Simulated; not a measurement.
Theory: DFT PBE, scalar-relativistic, plane waves, PAW. Cutoff 420 eV, Γ-centred meshes of about 0.25 Å⁻¹ or finer for metals and 0.3 Å⁻¹ for insulators (2π included), Gaussian smearing. These runs have no spin polarisation.

These are static total energies at zero pressure.

Two relaxed structures of NiGe₃:

A.

```yaml
crystal:
  lattice:
    - [3.14269, 0.00000, 0.00000]
    - [-1.57135, 2.72165, 0.00000]
    - [0.00000, 0.00000, 15.48692]
  atoms:
    - { symbol: Ni, position: [0.00000, 0.00000, 0.00000] }
    - { symbol: Ni, position: [0.00000, 0.00000, 0.50000] }
    - { symbol: Ge, position: [0.33333, 0.66667, 0.10524] }
    - { symbol: Ge, position: [0.66667, 0.33333, 0.60524] }
    - { symbol: Ge, position: [0.33333, 0.66667, 0.39476] }
    - { symbol: Ge, position: [0.66667, 0.33333, 0.89476] }
    - { symbol: Ge, position: [0.33333, 0.66667, 0.75000] }
    - { symbol: Ge, position: [0.66667, 0.33333, 0.25000] }
```

B.

```yaml
crystal:
  lattice:
    - [3.19350, 0.00000, 0.00000]
    - [-1.59675, 2.76565, 0.00000]
    - [0.00000, 0.00000, 7.66013]
  atoms:
    - { symbol: Ni, position: [0.66667, 0.33333, 0.00000] }
    - { symbol: Ge, position: [0.66667, 0.33333, 0.50000] }
    - { symbol: Ge, position: [0.33333, 0.66667, 0.21090] }
    - { symbol: Ge, position: [0.33333, 0.66667, 0.78910] }
```

Question: Which is lower in energy, and by how much?

Answer: A is lower, by 42 meV/atom. A has space group P6_3/mmc (No. 194), 16.6 Å³/atom and no gap on its mesh; B has space group P-6m2 (No. 187), 16.9 Å³/atom and no gap. Counting Ge atoms around Ni (those within 1.25 times the shortest such distance or 1.15 times the sum of covalent radii), A and B both have Ni 6. Even the lower one lies +0.10 eV/atom against the reference forms of the elements (uncorrected), so neither is stable at this level. Both come from trial cells of a structure search, whose lowest cell (P4/mmm, 17.2 Å³/atom) lies 89 meV/atom below the lower of the two.

Trial moments fell under 0.15 μB along the way in P6_3/mmc and P-6m2; another start might hold them. With atoms moved at random, A came back. B had no clear such test and can be a saddle point. Some structure types and database cells were kept out of the candidates from the start, so a known form may be missing.

Run times: 5 of the runs behind this (PBE cell relaxation; inputs of 4 to 8 atoms) needed 41 s to 1.8 min of wall time each (median 91 s), on one thread of Intel Xeon Platinum 8259CL (Skylake/Cascade Lake). Launch command: `dft run input.yaml --threads 1 --pin off --max-ram 2560MiB --backend cpu --events-out ev --progress --plain --runs-dir out`. The hosts were shared with other jobs. The program was a development build.
